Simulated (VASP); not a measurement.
The system is TaAlO3.

```xyz
10
Lattice="2.3940 1.3822 5.1539 -2.3940 1.3822 5.1539 0.0000 -2.7644 5.1539" Properties=species:S:1:pos:R:3 pbc="T T T"
Ta    0.0000    0.0000    0.0000
Ta    0.0000    0.0000    7.7309
Al    0.0000    0.0000    3.8654
Al    0.0000    0.0000   11.5963
O    -1.0706    1.3822    9.0193
O    -0.6617   -1.6183    9.0193
O     1.7323    0.2361    9.0193
O     1.0706   -1.3822    6.4424
O     0.6617    1.6183    6.4424
O    -1.7323   -0.2361    6.4424
```

The cell was built by a generator and needn't be a form met in nature.

- Program: VASP 6.6.1
- Task: relaxation of cell and atoms
- Functional: PBE
- Potentials or basis: VASP PAW PBE potentials, release 64 (Ta_pv, Al, O)
- Cutoff: 520 eV
- k mesh: 4 × 4 × 4
- Occupations: gaussian, width 0.15 eV
- Spin: no spin polarisation

At the start: pressure 128.6 GPa; volume 10.23 Å³/atom.

Task: How do energy, volume and symmetry change on relaxing?

Result: Over 15 steps the energy falls by 2776.7 meV/atom and the volume is 11.75 Å³/atom (+14.8 %); space group R-3c (No. 167, to 0.05 Å).

The path:
```tsv
step	energy change (eV)	largest force (eV/Å)	pressure (GPa)	volume (Å³)
1	0.0000	30.9926	128.62	102.33
2	287.3841	0.5207	-6.54	259.09
3	11.7744	1.0742	-61.09	246.08
4	-9.3303	0.3974	-51.77	202.35
5	-24.4234	0.4314	-25.11	147.74
6	-25.5911	0.3046	-15.57	135.45
7	-25.9679	0.1485	-7.24	126.59
8	-26.7263	1.3814	7.34	114.14
9	-26.9432	0.9633	18.87	108.15
10	-26.9485	1.1898	15.45	109.68
11	-26.9532	1.1143	16.32	109.17
12	-27.3461	0.7166	-11.81	124.72
13	-27.5341	0.8116	-3.34	118.72
14	-27.7449	0.2748	-0.97	117.82
15	-27.7671	0.0228	0.14	117.45
```

Final structure:
```
Ta Al O
1.0
     2.48808    1.43649    5.47702
    -2.48808    1.43649    5.47702
     0.00000   -2.87299    5.47702
Ta Al O
2 2 6
Direct
  0.00000 0.00000 0.00000
  0.50000 0.50000 0.50000
  0.25000 0.25000 0.25000
  0.75000 0.75000 0.75000
  0.60746 0.89254 0.25000
  0.25000 0.60746 0.89254
  0.89254 0.25000 0.60746
  0.39254 0.10746 0.75000
  0.75000 0.39254 0.10746
  0.10746 0.75000 0.39254
```

Caveat: the k mesh is coarse (spacing up to 0.39 Å⁻¹), so the values aren't converged.

Cost: the PBE cell relaxation behind this (10 atoms in its input) needed 23 min (wall time) on one MPI rank of Intel Xeon Platinum 8175M (Skylake/Cascade Lake). Command: `mpirun -np 1 vasp_std > vasp.out`. The host was shared with other jobs, which can slow a run.
